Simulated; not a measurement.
## What settings do to one calculation: (001) superlattice of 2 and 2 atomic planes of zincblende CdS and ZnSe, in-plane a of ZnSe, 4 atoms

unnamed code (PAW, plane waves), atoms fixed. The base input:

```yaml
crystal:
  lattice:
    - [2.816686, 2.816686, 0.000000]
    - [-2.816686, 2.816686, 0.000000]
    - [0.000000, 0.000000, 5.800602]
  atoms:
    - { symbol: Cd, position: [0.997662, 0.021804, 0.967128] }
    - { symbol: S, position: [0.503198, 0.993860, 0.254210] }
    - { symbol: Se, position: [0.957491, 0.512408, 0.755517] }
    - { symbol: Zn, position: [0.535040, 0.529729, 0.504783] }
kpoints:
  mp_grid: { grid: [4, 4, 2] }
hamiltonian:
  xc: pbesol
scf:
  occupations: { method: fermi_dirac, width: 0.01 }
output:
  forces: true
  eigenvalues: true
  stress: true
  populations: true
```

Command:

```sh
dft run in.yaml --threads 7 --pin off --max-ram 13300MiB --runs-dir r --events-out ev --progress --plain
```

It converged in 8 iterations and 1 s of wall time on 7 threads of a Neoverse-V2 processor, on a host shared with other runs; peak host memory 0.62 GiB; largest force component 3.04 eV/Å, pressure 5.85 GPa. The cutoff was the default, 420 eV. The base isn't a converged reference: it has few k points, and its atoms are unrelaxed. Each run below changes the keys shown and caps the iterations.

```csv
run,changed,ending,iterations,free energy less the base (meV per atom),rms change of forces (eV/Å),change of pressure (GPa),"wall time (s, shared host)"
1,"xc_grid 3 (2 is the default), max_iter 80",converged,8,0.0,0.000,0.00,0.9 CPU
2,"initial_magnetization 4, max_iter 50",converged,16,0.0,0.000,0.00,2.7 CPU
3,"xc revpbe, dispersion d3bjatm, occupations fixed, max_iter 70",converged,8,other zero,0.149,0.37,0.8 CPU
4,"n_extra_bands 60, dr2_threshold 0.001, max_iter 60",converged,6,0.0,0.000,0.00,1.6 CPU
5,"max_iter 90, total_charge 6",converged,15,other zero,0.761,-1.30,1.5 CPU
6,"width 0.1 eV, accuracy low (cutoff and grids as in the base), max_iter 90, total_charge 6",converged,15,other zero,0.744,-0.93,1.5 CPU
```

«Other zero»: another functional, charge or dispersion term moves the zero of energy, so the difference says nothing of accuracy.

Problem. Which changes leave the result alone, and which of the same physical model moves the forces most?

Solution. The forces move by under 0.002 eV/Å in runs 1, 2, 4. Among the runs with the same functional, charge and dispersion term, none moves them by over 0.01 eV/Å.
